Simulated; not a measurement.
Al₃InN₄, ordered on the zincblende lattice (Cm) with 8 atoms a cell at its r2SCAN geometry, run in a PAW code at 2 levels of theory. The cell comes from a prototype generator: it can be a known phase or a hypothetical one. No magnetic order is allowed.

The PBE+SOC input:
```yaml
crystal:
  lattice:
    - [5.3118048423, -1.5942365136, -0.0015907633]
    - [5.3118048423, 1.5942365136, -0.0015907633]
    - [-0.9674164584, 0.0, 5.4683796946]
  atoms:
    - { symbol: Al, position: [-0.0050841211, -0.0050841211, -0.0099140179] }
    - { symbol: Al, position: [0.5036335677, 0.5036335677, 0.5078256314] }
    - { symbol: Al, position: [0.2515503516, 0.2515503516, 0.7500843903] }
    - { symbol: In, position: [0.7487199918, 0.7487199918, 0.2486048422] }
    - { symbol: "N", position: [0.5426509034, 0.5426509034, 0.1803690578] }
    - { symbol: "N", position: [0.0679416879, 0.0679416879, 0.6899422501] }
    - { symbol: "N", position: [0.8146934253, 0.8146934253, 0.9104568595] }
    - { symbol: "N", position: [0.3258941933, 0.3258941933, 0.4726309864] }
kpoints:
  mp_grid: { grid: [8, 8, 6] }
  band_path:
    path:
      - [0.0, 0.0, 0.0]
      - [-0.2732269013, 0.2732269013, 0.0]
      - [0.2732269013, 0.7267730987, 0.0]
      - [0.5, 0.5, 0.0]
      - [0.5, 0.5, -0.5]
      - [0.2654731812, 0.7345268188, -0.5]
      - [-0.2654731812, 0.2654731812, -0.5]
      - [0.0, 0.0, -0.5]
      - [0.0, 0.5, -0.5]
    npoints: 1
hamiltonian:
  xc: pbe
scf:
  occupations: { method: fixed }
  n_extra_bands: 12
magnetization:
  noncollinear: true
  spin_orbit: true
output:
  forces: true
  stress: true
  eigenvalues: true
```

Main results, then, where recorded, the levels near the gap in eV from the Fermi energy (columns number the bands from 0), one row a point of the path (Γ, C, C₂, Y₂, M₂, D, D₂, A, L₂):
```
Crystal: 8 atoms, lattice volume = 92.611 Å³
Symmetry: 2 space group operations + 2 with time reversal
Magnetic group: BNS 8.33 (UNI 40)
```
```
Basis set: ecut = 420 eV, 1817 PW (Γ)
Bands: 54, of which v1, the nominal top of the filled ones, is band 42 counted from 1 (41 counted from 0)
k-points: 114 of 384 (time reversal used)
Free energy (F): -8755.692563 eV
Fermi energy:    8.326406 eV
--- Forces (eV/Å), atoms counted from 1 ---
  atom   1  Al      0.06747      0.00000    -0.00498
  atom   2  Al      0.08338      0.00000      0.01691
  atom   3  Al    -0.08509      0.00000      0.03409
  atom   4  In    -0.05318      0.00000    -0.04068
  atom   5  N     -0.06091      0.00000    -0.00441
  atom   6  N     -0.00936      0.00000    -0.00041
  atom   7  N       0.01769      0.00000    -0.04090
  atom   8  N       0.04000      0.00000      0.04038
--- Stress (GPa, compression-positive) ---
        4.382757       0.000000      -0.009916
        0.000000       4.376306       0.000000
       -0.010010       0.000000       4.235464
  P = ⅓ Tr σ = 4.3315 GPa (43.315 kbar)
```
```tsv
band_36	band_37	band_38	band_39	band_40	band_41	band_42	band_43	band_44	band_45	band_46	band_47
-0.541	-0.541	-0.339	-0.339	0.000	0.000	2.053	2.053	4.806	4.806	5.468	5.468
-1.782	-1.755	-1.668	-1.652	-1.071	-1.065	4.506	4.528	5.275	5.324	5.604	5.613
-1.782	-1.755	-1.668	-1.652	-1.071	-1.065	4.506	4.528	5.275	5.324	5.604	5.613
-0.915	-0.915	-0.518	-0.518	-0.014	-0.014	3.062	3.062	4.067	4.067	4.783	4.783
-1.224	-1.224	-1.005	-1.005	-0.151	-0.151	3.977	3.977	4.936	4.936	5.498	5.498
-1.668	-1.645	-1.286	-1.273	-0.921	-0.903	3.351	3.358	3.800	3.806	5.413	5.431
-1.668	-1.645	-1.286	-1.273	-0.921	-0.903	3.351	3.358	3.800	3.806	5.413	5.431
-1.123	-1.123	-0.897	-0.897	-0.357	-0.357	4.000	4.000	4.835	4.835	5.744	5.744
-1.474	-1.474	-0.995	-0.995	-0.809	-0.809	2.853	2.853	4.645	4.645	5.185	5.185
```

With PBE+SOC the gap is 2.05 eV and direct, at Γ.

Q: Another run on the same cell gave
```
Basis set: ecut = 500 eV, 2341 PW (Γ)
Bands: 27, of which v1, the nominal top of the filled ones, is band 21 counted from 1 (20 counted from 0)
k-points: 114 of 384 (time reversal used)
Free energy (F): -8781.666660 eV
Fermi energy:    8.108007 eV
--- Forces (eV/Å), atoms counted from 1 ---
  atom   1  Al      0.00148      0.00000      0.00117
  atom   2  Al      0.00211      0.00000      0.00099
  atom   3  Al    -0.00456      0.00000    -0.00202
  atom   4  In    -0.00383      0.00000    -0.00214
  atom   5  N     -0.00083      0.00000    -0.00095
  atom   6  N       0.00248      0.00000      0.00007
  atom   7  N     -0.00128      0.00000      0.00114
  atom   8  N       0.00432      0.00000      0.00174
--- Stress (GPa, compression-positive) ---
       -0.008286       0.000000       0.007026
        0.000000       0.037298       0.000000
        0.007010       0.000000      -0.001127
  P = ⅓ Tr σ = 0.0093 GPa (0.093 kbar)
```
```tsv
band_18	band_19	band_20	band_21	band_22	band_23
-0.570	-0.348	0.000	2.509	5.388	6.096
-1.830	-1.724	-1.099	5.036	5.854	6.235
-1.830	-1.724	-1.099	5.036	5.854	6.235
-0.955	-0.512	-0.010	3.536	4.571	5.381
-1.234	-1.069	-0.151	4.458	5.507	6.121
-1.685	-1.335	-0.929	3.850	4.335	5.992
-1.685	-1.335	-0.929	3.850	4.335	5.992
-1.173	-0.922	-0.356	4.463	5.422	6.376
-1.516	-1.032	-0.834	3.351	5.195	5.753
```
Which level of theory gave it?

A: It is r2SCAN, on 8×8×6; the blocks that differ from the first input, but for the band path:
```yaml
hamiltonian:
  xc: r2scan
scf:
  occupations: { method: fixed }
  n_extra_bands: 6
```
(magnetization left out)
r2SCAN gives a direct gap of 2.51 eV at Γ. The mean stress is close to zero (0.01 GPa).

Totals of different functionals, or with and without spin-orbit coupling, can't be compared.

Only the levels marked +SOC include spin-orbit coupling.

Run times: 5 timed runs behind this (inputs of 8 atoms) took 12 to 61 s of wall time each (median 45 s), on 4 threads of Arm Neoverse V1. Among them: PBE band structure, 12 s; r2SCAN single point, 20 s; PBE relaxation, 45 s; r2SCAN relaxation, 47 s. Launch command: `dft run input.yaml --threads 4 --pin off --max-ram 6451MiB --backend cpu --events-out ev --progress --plain --runs-dir out`. Each time covers all that its run computed. The hosts were shared with other jobs. The program was a development build.
